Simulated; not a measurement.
An ordered 4-atom cell of BaCaSe2 on the rocksalt lattice (R-3m), relaxed with r2SCAN: 6 runs in a PAW code, each a calculation of independent-particle optics. The symmetry is R-3m (No. 166, trigonal); a = 4.442 Å, c = 21.889 Å in the conventional setting, 31.16 Å³ an atom. Around Ca lie 6 Se at 3.04 Å; around Ba lie 6 Se at 3.26 Å; around Se lie 3 Ca at 3.04 Å and 3 Ba at 3.26 Å. Values at 0 K without nuclear motion; spin polarisation is off, and the phase may be a hypothetical one.

```
Ca Ba Se
1.0
     2.22078    1.28217    7.29633
    -2.22078    1.28217    7.29633
     0.00000   -2.56433    7.29633
Ca Ba Se
1 1 2
Direct
  0.00000 0.00000 0.00000
  0.50000 0.50000 0.50000
  0.25880 0.25880 0.25880
  0.74120 0.74120 0.74120
```

On meshes this coarse, single peaks can be features of the mesh. No local fields, no excitons; the zone sum runs over the cells of the mesh, and ε∞ includes the bands left out of the spectrum. Up to four peaks are listed, those above 15 % of the tallest and inside the complete range; the four can differ from row to row. Rows marked drawn have settings drawn at random (some not listed).

| functional | k mesh | broadening (eV) | scissors (eV) | range (eV) | settings | direct gap on the mesh before scissors (eV) | ε∞ xx | ε∞ yy | ε∞ zz | complete up to (eV) | tallest peaks of mean ε₂ (eV) |
| --- | --- | --- | --- | --- | --- | --- | --- | --- | --- | --- | --- |
| PBE | 6×6×6 | 0.1 | 0.00 | 0–14 | chosen | 2.42 | 6.00 | 6.00 | 6.09 | 14.0 | 3.70 5.60 6.30 9.20 |
| r2SCAN | 6×6×6 | 0.1 | 0.00 | 0–14 | chosen | 2.83 | 5.23 | 5.23 | 5.30 | 14.0 | 4.20 6.10 6.85 8.85 |
| PBE | 6×6×6 | 0.1 | 0.91 (to HSE06) | 0–14 | chosen | 2.42 | 5.27 | 5.27 | 5.34 | 14.0 | 4.60 6.50 7.20 7.55 |
| PBE | 4×4×4 | 0.25 | 0.00 | 0–10 | drawn | 2.42 | 6.01 | 6.01 | 6.10 | 10.0 | 3.70 5.60 9.20 |
| LDA | 4×4×4 | 0.15 | 1.50 | 0–30 | drawn | 2.28 | 5.14 | 5.14 | 5.20 | 30.0 | 5.15 6.95 17.40 27.55 |
| PBE | 4×4×4 | 0.03 | 0.30 | 2–10 | drawn | 2.42 | 5.74 | 5.74 | 5.82 | 10.0 | 4.00 5.80 6.60 9.60 |

The fundamental gap is indirect (1.89 eV with PBE on 6×6×6); the table holds the direct one.

Spin-orbit coupling is left out.

Time and hardware: 6 timed runs behind this (inputs of 4 atoms) needed 21 s to 2.5 min of wall time each (median 53 s), on 4 threads of Arm Neoverse V1. Launch command: `dft run input.yaml --threads 4 --pin off --max-ram 3686MiB --backend cpu --events-out ev --progress --plain --runs-dir out`. The hosts were shared with other jobs. The program was a development build.
